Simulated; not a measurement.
**MgF₂: levels along high-symmetry lines**

```yaml
crystal:
  lattice:
    - [0.00000, 2.49965, 2.49965]
    - [2.49965, 0.00000, 2.49965]
    - [2.49965, 2.49965, 0.00000]
  atoms:
    - { symbol: Mg, position: [0.00000, 0.00000, 0.00000] }
    - { symbol: F, position: [0.25000, 0.25000, 0.25000] }
    - { symbol: F, position: [0.75000, 0.75000, 0.75000] }
```

Atom numbers follow the list: Mg1, F2, F3.

Conventional cell: a = 4.999 Å, b = 4.999 Å, c = 4.999 Å, α = 90.00°, β = 90.00°, γ = 90.00°. Mg (atom 1) is surrounded by 8 F at 2.16 Å. Around F (atom 2) lie 4 Mg at 2.16 Å.

The structure comes from a relaxation in the same program, started in the fluorite type, and has space group Fm-3m. Whether it is a known phase or the ground state wasn't checked.

Level of theory: DFT, PBE, all-electron LAPW, scalar-relativistic.

Sampling and basis: a Γ-centred 14×14×14 k mesh, Fermi–Dirac smearing of 0.05 eV, basis error target 1 meV/atom, no spin polarisation.

Points in fractions of the reciprocal vectors of this cell: Γ (0, 0, 0), X (0.5, 0, 0.5), U (0.625, 0.25, 0.625), K (0.375, 0.375, 0.75), L (0.5, 0.5, 0.5), W (0.5, 0.25, 0.75). The path joins them by straight lines in the order Γ–X–U–K–Γ–L–W–X; legs that retrace an earlier one aren't tabulated. Energies are in eV from the top of the valence band.

(1) Metal or insulator at this level of theory?

(2) Tabulate bands 9 to 14, counted from the lowest band of the run, along the path.

Results:

(1) An insulator or semiconductor: gap 6.17 eV, indirect from X (0.5, 0, 0.5) to Γ.

(2) 
| k (1/Å) | point | band 9 | band 10 | band 11 | band 12 | band 13 | band 14 |
| --- | --- | --- | --- | --- | --- | --- | --- |
| 0.00 | Γ | -2.56 | -0.63 | -0.63 | -0.63 | 6.17 | 14.76 |
| 0.31 |  | -2.22 | -1.35 | -0.59 | -0.59 | 6.85 | 13.98 |
| 0.63 |  | -2.76 | -1.36 | -0.49 | -0.49 | 8.39 | 12.66 |
| 0.94 |  | -3.15 | -0.42 | -0.38 | -0.38 | 10.29 | 11.70 |
| 1.26 | X | -3.24 | -0.33 | -0.33 | 0.00 | 11.33 | 12.15 |
| 1.37 |  | -3.22 | -0.37 | -0.36 | -0.01 | 11.37 | 12.22 |
| 1.48 |  | -3.16 | -0.48 | -0.43 | -0.03 | 11.49 | 12.45 |
| 1.59 |  | -3.05 | -0.64 | -0.54 | -0.06 | 11.62 | 12.71 |
| 1.70 | U | -2.91 | -0.84 | -0.70 | -0.10 | 11.66 | 12.67 |
| 1.89 |  | -2.50 | -1.31 | -0.51 | -0.16 | 11.74 | 12.40 |
| 2.09 |  | -1.92 | -1.91 | -0.34 | -0.27 | 11.89 | 12.16 |
| 2.28 |  | -2.50 | -1.31 | -0.51 | -0.16 | 11.74 | 12.40 |
| 2.47 | K | -2.91 | -0.84 | -0.70 | -0.10 | 11.66 | 12.67 |
| 2.80 |  | -2.30 | -1.54 | -1.30 | -0.27 | 10.62 | 12.63 |
| 3.14 |  | -2.09 | -1.93 | -1.54 | -0.45 | 8.70 | 13.05 |
| 3.47 |  | -2.39 | -1.14 | -0.90 | -0.58 | 6.95 | 14.03 |
| 3.80 | Γ | -2.56 | -0.63 | -0.63 | -0.63 | 6.17 | 14.76 |
| 4.08 |  | -2.51 | -0.92 | -0.74 | -0.74 | 6.71 | 14.25 |
| 4.35 |  | -2.37 | -1.52 | -1.03 | -1.03 | 8.02 | 13.31 |
| 4.62 |  | -2.13 | -2.06 | -1.41 | -1.41 | 9.63 | 12.35 |
| 4.89 | L | -1.81 | -1.81 | -1.78 | -1.78 | 11.06 | 11.23 |
| 5.11 |  | -1.97 | -1.93 | -1.25 | -1.23 | 11.17 | 11.35 |
| 5.34 |  | -1.95 | -1.92 | -0.70 | -0.66 | 11.47 | 11.69 |
| 5.56 |  | -1.92 | -1.91 | -0.34 | -0.27 | 11.89 | 12.16 |
| 5.78 | W | -1.90 | -1.90 | -0.21 | -0.13 | 12.15 | 12.46 |
| 5.94 |  | -2.44 | -1.34 | -0.24 | -0.10 | 11.96 | 12.58 |
| 6.10 |  | -2.87 | -0.83 | -0.29 | -0.05 | 11.66 | 12.70 |
| 6.25 |  | -3.14 | -0.47 | -0.32 | -0.01 | 11.42 | 12.30 |
| 6.41 | X | -3.24 | -0.33 | -0.33 | 0.00 | 11.33 | 12.15 |

Run time: the run behind this (3 atoms in its input) took 19 s (wall time) on one thread (processor not recorded). The program was a development build.
